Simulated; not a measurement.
The alloy (Zn,Cd)Se on the zincblende lattice, x the share of Cd, all cells relaxed with r2SCAN. Computed values alone, no measurements; non-magnetic cells, some hypothetical.

End members: ZnSe (x = 0) with 22.72 Å³ an atom and an HSE06 gap of 2.42 eV (Γ); CdSe (x = 1) with 28.87 Å³ and 1.48 eV (Γ). An ordered cell: ZnCdSe2 (P-4m2, 4 atoms, x = 0.500).

**What volume does Vegard's law give at x = 0.500, and how far is the ordered cell from it?** Lengths go as V^(1/3): 2.8323 and 3.0677 Å at the ends, so (1 − x) × 2.8323 + x × 3.0677 = 2.9500 Å and V = 25.67 Å³ an atom. The relaxed cell has 25.65 Å³, -0.1 % from Vegard's value.

**The HSE06 gap of that cell is 1.81 eV (Γ). What bowing does it imply?** The straight line gives (1 − x) × 2.42 + x × 1.48 = 1.950 eV, so b = (1.950 − 1.81)/(x(1 − x)) = +0.140/0.2500 = 0.56 eV. It belongs to this ordering; a random alloy can bow more or less.

Spin-orbit coupling is left out.

The meshes of the hybrids are coarse, so their gaps aren't converged to the digits shown.

Time and hardware: 12 timed runs behind this (inputs of 2 to 4 atoms) took 2.1 s to 4 min of wall time each (median 19 s), on 2 threads of Arm Neoverse V1 (where recorded). Some hosts were shared, and the program was a development build.
